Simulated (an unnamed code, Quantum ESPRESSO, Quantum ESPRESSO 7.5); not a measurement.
# Evanescent states of CaSe, rock salt type, lattice constant set to 5.695 Å

How good a tunnel barrier is CaSe, rock salt type, lattice constant set to 5.695 Å?

Main program and level: Quantum ESPRESSO 7.5; plane-wave DFT, LDA, GBRV ultrasoft pseudopotentials (cross-check by the unnamed code with PAW datasets).

The structure was built from a prototype and need not be the compound's stable phase.

### Step 1. Starting point

Symmetry: Fm-3m, No. 225, cubic system. The conventional cell has a = 5.695 Å, b = 5.695 Å, c = 5.695 Å, α = 90.00°, β = 90.00°, γ = 90.00°. Nearest to Ca lie 6 Se at 2.85 Å. Nearest to Se lie 6 Ca at 2.85 Å. Farther neighbours and most contacts between anions are not listed.

### Step 2. Self-consistent run

pwcond needs a cell whose third axis lies along the current and stands perpendicular to the other two.

Input file scf.in:

```
&control
  prefix = 'scf'
  outdir = './out'
  pseudo_dir = './pseudo'
  calculation = 'scf'
  tprnfor = .true.
/
&system
  ibrav = 0
  nat = 4
  ntyp = 2
  ecutwfc = 40
  ecutrho = 200
  occupations = 'fixed'
  nbnd = 20
/
&electrons
  conv_thr = 1e-09
  mixing_beta = 0.6
  electron_maxstep = 120
/
ATOMIC_SPECIES
  Ca  40.0780  ca_lda_v1.uspp.F.UPF
  Se  78.9710  se_lda_v1.uspp.F.UPF
CELL_PARAMETERS angstrom
  4.02697311885739 0.00000000000000 0.00000000000000
  0.00000000000000 4.02697311885739 0.00000000000000
  0.00000000000000 0.00000000000000 5.69500000000000
ATOMIC_POSITIONS crystal
  Ca  0.000000000000 0.000000000000 0.000000000000
  Se  0.500000000000 0.500000000000 0.000000000000
  Ca  0.500000000000 0.500000000000 0.500000000000
  Se  0.000000000000 0.000000000000 0.500000000000
K_POINTS automatic
  6 6 6 0 0 0
```

The run is started by

```
OMP_NUM_THREADS=1 mpirun -n 2 pw.x -nk 2 -in scf.in > scf.out
```

Log:

```text
Program PWSCF v.7.5 starts
[citation notice left out]

     Parallel version (MPI & OpenMP), running on       2 processor cores
     Number of MPI processes:                 2
     Threads/MPI process:                     1

     MPI processes distributed on     1 nodes
[...]
Current dimensions of program PWSCF are:
     Max number of different atomic species (ntypx) = 10
     Max number of k-points (npk) =  40000
     Max angular momentum in pseudopotentials (lmaxx) =  4
     Found identity + ( -0.5000 -0.5000 -0.5000) symmetry
     This is a supercell, fractional translations are disabled
     Message from routine setup:
     using ibrav=0 with symmetry is DISCOURAGED, use correct ibrav instead

     K-points division:     npool     =       2
     Subspace diagonalization in iterative solution of the eigenvalue problem:
     a serial algorithm will be used

     G-vector sticks info
     --------------------
     sticks:   dense  smooth     PW     G-vecs:    dense   smooth      PW
     Sum         933     749    221                29757    21415    3579

     Using Slab Decomposition

     bravais-lattice index     =            0
     lattice parameter (alat)  =       7.6099  a.u.
     unit-cell volume          =     623.2292 (a.u.)^3
     number of atoms/cell      =            4
     number of atomic types    =            2
     number of electrons       =        32.00
     number of Kohn-Sham states=           20
     kinetic-energy cutoff     =      40.0000  Ry
     charge density cutoff     =     200.0000  Ry
     scf convergence threshold =      1.0E-09
     mixing beta               =       0.6000
     number of iterations used =            8  plain     mixing
     Exchange-correlation= SLA  PZ   NOGX NOGC
                           (   1   1   0   0   0   0   0)

     celldm(1)=   7.609876  celldm(2)=   0.000000  celldm(3)=   0.000000
     celldm(4)=   0.000000  celldm(5)=   0.000000  celldm(6)=   0.000000

     crystal axes: (cart. coord. in units of alat)
               a(1) = (   1.000000   0.000000   0.000000 )
               a(2) = (   0.000000   1.000000   0.000000 )
               a(3) = (   0.000000   0.000000   1.414214 )

     reciprocal axes: (cart. coord. in units 2 pi/alat)
               b(1) = (  1.000000  0.000000  0.000000 )
               b(2) = (  0.000000  1.000000  0.000000 )
               b(3) = (  0.000000  0.000000  0.707107 )

     PseudoPot. # 1 for Ca read from file:
     ./pseudo/ca_lda_v1.uspp.F.UPF
     Pseudo is Ultrasoft + core correction, Zval = 10.0
     Generated by new atomic code, or converted to UPF format
     Using radial grid of  845 points,  6 beta functions with:
                l(1) =   0
                l(2) =   0
                l(3) =   1
                l(4) =   1
                l(5) =   2
                l(6) =   2
     Q(r) pseudized with  8 coefficients,  rinner =    1.500   1.500   1.500
                                                       1.500   1.500

     PseudoPot. # 2 for Se read from file:
     ./pseudo/se_lda_v1.uspp.F.UPF
     Pseudo is Ultrasoft + core correction, Zval =  6.0
     Generated by new atomic code, or converted to UPF format
     Using radial grid of  877 points,  6 beta functions with:
                l(1) =   0
                l(2) =   0
                l(3) =   1
                l(4) =   1
                l(5) =   2
                l(6) =   2
     Q(r) pseudized with  8 coefficients,  rinner =    1.300   1.300   1.300
                                                       1.300   1.300

     atomic species   valence    mass     pseudopotential
     Ca               10.00    40.07800     Ca( 1.00)
     Se                6.00    78.97100     Se( 1.00)

     16 Sym. Ops., with inversion, found

   Cartesian axes

     site n.     atom                  positions (alat units)
         1        Ca     tau(   1) = (   0.0000000   0.0000000   0.0000000  )
         2        Se     tau(   2) = (   0.5000000   0.5000000   0.0000000  )
         3        Ca     tau(   3) = (   0.5000000   0.5000000   0.7071068  )
         4        Se     tau(   4) = (   0.0000000   0.0000000   0.7071068  )

     number of k points=    40
                       cart. coord. in units 2pi/alat
        k(    1) = (   0.0000000   0.0000000   0.0000000), wk =   0.0092593
        k(    2) = (   0.0000000   0.0000000   0.1178511), wk =   0.0185185
        k(    3) = (   0.0000000   0.0000000   0.2357023), wk =   0.0185185
        k(    4) = (   0.0000000   0.0000000  -0.3535534), wk =   0.0092593
        k(    5) = (   0.0000000   0.1666667   0.0000000), wk =   0.0370370
        k(    6) = (   0.0000000   0.1666667   0.1178511), wk =   0.0740741
        k(    7) = (   0.0000000   0.1666667   0.2357023), wk =   0.0740741
        k(    8) = (   0.0000000   0.1666667  -0.3535534), wk =   0.0370370
        k(    9) = (   0.0000000   0.3333333   0.0000000), wk =   0.0370370
        k(   10) = (   0.0000000   0.3333333   0.1178511), wk =   0.0740741
[...]
k(   40) = (  -0.5000000  -0.5000000  -0.3535534), wk =   0.0092593

     Dense  grid:    29757 G-vectors     FFT dimensions: (  36,  36,  50)

     Smooth grid:    21415 G-vectors     FFT dimensions: (  32,  32,  45)

     Estimated max dynamical RAM per process >      83.29 MB

     Estimated total dynamical RAM >     159.32 MB

     Initial potential from superposition of free atoms

     starting charge      31.9904, renormalised to      32.0000
     Starting wfcs are   28 randomized atomic wfcs

     total cpu time spent up to now is        1.8 secs

     per-process dynamical memory:    43.7 Mb

     Self-consistent Calculation

     iteration #  1     ecut=    40.00 Ry     beta= 0.60
     Davidson diagonalization with overlap
     ethr =  1.00E-02,  avg # of iterations =  2.1

     Threshold (ethr) on eigenvalues was too large:
     Diagonalizing with lowered threshold

     Davidson diagonalization with overlap
     ethr =  2.53E-04,  avg # of iterations =  2.4

     total cpu time spent up to now is        4.4 secs

     total energy              =    -236.79436683 Ry
     estimated scf accuracy    <       0.07346511 Ry

     iteration #  2     ecut=    40.00 Ry     beta= 0.60
[...]
total energy              =    -236.80819687 Ry
     estimated scf accuracy    <       0.00648595 Ry

     iteration #  3     ecut=    40.00 Ry     beta= 0.60
[...]
total energy              =    -236.80921497 Ry
     estimated scf accuracy    <       0.00064096 Ry

     iteration #  4     ecut=    40.00 Ry     beta= 0.60
[...]
total energy              =    -236.80924462 Ry
     estimated scf accuracy    <       0.00004659 Ry

     iteration #  5     ecut=    40.00 Ry     beta= 0.60
[...]
total energy              =    -236.80926845 Ry
     estimated scf accuracy    <       0.00000018 Ry

     iteration #  6     ecut=    40.00 Ry     beta= 0.60
[...]
total energy              =    -236.80927049 Ry
     estimated scf accuracy    <       0.00000013 Ry

     iteration #  7     ecut=    40.00 Ry     beta= 0.60
[...]
total energy              =    -236.80927054 Ry
     estimated scf accuracy    <       0.00000004 Ry

     iteration #  8     ecut=    40.00 Ry     beta= 0.60
[...]
End of self-consistent calculation

          k = 0.0000 0.0000 0.0000 (  2701 PWs)   bands (ev):

   -32.0275 -32.0094 -13.4277 -13.3411 -13.3411 -13.2844 -13.2844 -13.2843
    -5.2673  -4.5569   4.1859   5.9746   5.9746   7.0250   7.0250   7.0250
     8.5785  10.4980  10.4980  10.7645

          k = 0.0000 0.0000 0.1179 (  2661 PWs)   bands (ev):

   -32.0263 -32.0106 -13.4221 -13.3372 -13.3372 -13.2982 -13.2881 -13.2881
    -5.1931  -4.5714   4.1552   6.0065   6.0065   6.3865   6.8807   6.8807
     8.6714  10.3079  10.8148  10.8149

          k = 0.0000 0.0000 0.2357 (  2658 PWs)   bands (ev):

   -32.0230 -32.0139 -13.4039 -13.3327 -13.3268 -13.3268 -13.2984 -13.2984
    -5.0057  -4.6390   4.2025   5.3429   6.1106   6.1106   6.5823   6.5823
     8.9418   9.8603  11.3480  11.4326

          k = 0.0000 0.0000-0.3536 (  2662 PWs)   bands (ev):

   -32.0184 -32.0184 -13.3724 -13.3724 -13.3126 -13.3126 -13.3126 -13.3126
    -4.7922  -4.7922   4.5662   4.5662   6.3035   6.3035   6.3035   6.3035
     9.3603   9.3603  11.6498  11.7721

          k = 0.0000 0.1667 0.0000 (  2657 PWs)   bands (ev):

   -32.0251 -32.0095 -13.4162 -13.3663 -13.3333 -13.3183 -13.2919 -13.2842
    -5.1210  -4.4897   4.3055   5.1923   5.8310   6.0136   6.6224   6.7219
     9.3670  10.6139  10.6673  10.9009

          k = 0.0000 0.1667 0.1179 (  2655 PWs)   bands (ev):

   -32.0241 -32.0105 -13.4209 -13.3536 -13.3383 -13.3300 -13.2874 -13.2874
    -5.0508  -4.4979   4.1906   5.3122   5.6580   5.8536   6.5192   6.5192
     9.4472  10.5387  10.9159  10.9160

[...]
highest occupied, lowest unoccupied level (ev):     7.0250    8.5785

!    total energy              =    -236.80927055 Ry
     estimated scf accuracy    <          4.2E-10 Ry

     The total energy is the sum of the following terms:
     one-electron contribution =     -50.76326039 Ry
     hartree contribution      =      36.65770621 Ry
     xc contribution           =     -82.52347671 Ry
     ewald contribution        =    -140.18023967 Ry

     convergence has been achieved in   8 iterations

     Forces acting on atoms (cartesian axes, Ry/au):

     atom    1 type  1   force =     0.00000000    0.00000000    0.00000000
     atom    2 type  2   force =     0.00000000    0.00000000    0.00000000
     atom    3 type  1   force =     0.00000000    0.00000000    0.00000000
     atom    4 type  2   force =     0.00000000    0.00000000    0.00000000

     Total force =     0.000000     Total SCF correction =     0.000000

[...]
=------------------------------------------------------------------------------=
   JOB DONE.
=------------------------------------------------------------------------------=
```

Run time: 20 s. Hardware: 2 MPI ranks of Intel Xeon Platinum 8259CL at 2.50GHz (Skylake/Cascade Lake), shared host; peak memory 0.18 GiB.

Numbers from this step:

```
free energy                          : -3221.9543 eV
valence top, on the run's zero       : 7.025 eV
conduction bottom, on the run's zero : 8.579 eV
gap by band count                    : 1.553 eV
```

The program's own clock; routines nest. Time by routine:

```csv
routine,wall time (s),calls
PWSCF,19.09,1
electrons,16.93,1
c_bands,13.32,9
cegterg,10.92,180
h_psi,8.01,1042
vloc_psi,6.39,1042
fftw,6.19,29004
sum_band,2.59,9
init_run,1.65,1
calbec,1.09,1302
newd,1.04,9
h_psi:calbec,0.81,1042
add_vuspsi,0.72,1042
s_psi,0.7,1042
```

The run needed 8 iterations to bring the estimated error under 1e-09 Ry.

[end of part 1 of 3]

[Logs are printed without paths, hosts, clocks, repeated set-up lines and the standing remarks that a program may print on its own settings, such as how far it seeks lower states.]

[Hosts, paths, dates, database ids (printed as entryN), source tags and the programs' standing remarks are cut or masked in the printed files.]

[Maps of the electrostatic potential energy from the unnamed code leave out the sawtooth potential of an applied field or a dipole correction, so their vacuum need not be flat; planar profiles and work functions include it.]
